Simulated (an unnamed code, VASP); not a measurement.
Ga4HN4 in VASP and in the unnamed code

```
N Ga H
1.0
     3.18900    0.00000    0.00000
     0.00000    5.18500    0.00000
     0.00000    0.00000   25.20585
N Ga H
8 8 2
Direct
  0.00000 0.12300 0.31739
  0.50000 0.62300 0.35391
  0.50000 0.12300 0.42695
  0.00000 0.62300 0.46348
  0.00000 0.12300 0.53652
  0.50000 0.62300 0.57305
  0.50000 0.12300 0.64609
  0.00000 0.62300 0.68261
  0.00000 0.50000 0.31739
  0.50000 0.00000 0.35391
  0.50000 0.50000 0.42695
  0.00000 0.00000 0.46348
  0.00000 0.50000 0.53652
  0.50000 0.00000 0.57305
  0.50000 0.50000 0.64609
  0.00000 0.00000 0.68261
  0.00000 0.05743 0.27923
  0.00000 0.60029 0.25902
```

Alike in both runs: task relaxation of the atoms; functional PBE; k mesh 4 × 2 × 1; no spin polarisation.

|  | VASP | unnamed code |
| --- | --- | --- |
| version | VASP 6.6.1 | unnamed code |
| potentials or method | VASP PAW PBE potentials, release 64 (N, Ga_d, H) | scalar-relativistic, plane waves, PAW |
| plane-wave cutoff (eV) | 520 | 420 |
| occupations | gaussian, width 0.01 eV | fixed |
| valence electrons in the cell | 146 | 146 |

```tsv
	VASP	unnamed code	unnamed code less VASP
gap on the k mesh at the Fermi level, each at its own relaxed structure (eV)	1.75	1.75	-0.002
energy change over the relaxation (meV/atom)	-32	-31	+0.2
```

The unnamed code warned: «xc_potential_rough_in_thin_density».

Caveats: the k mesh is coarse (spacing up to 0.61 Å⁻¹), so the values aren't converged.

How long it took:

|  | VASP | unnamed code |
| --- | --- | --- |
| wall time | not given | 27 s |
| run on | 1 core | 8 threads |
| processor | Intel Xeon 6975P-C (Granite Rapids) | Intel Xeon Platinum 8175M (Skylake/Cascade Lake) |
| launch command | `mpirun -np 1 vasp_std > vasp.out` | `dft run input.yaml --threads 8 --pin off --max-ram 12288MiB --backend cpu --events-out ev --progress --plain --runs-dir out` |

Each time is that of a single run on a host shared with other jobs, which can slow it. The unnamed code's time covers its whole relaxation, of 6 steps. The unnamed code was a development build.
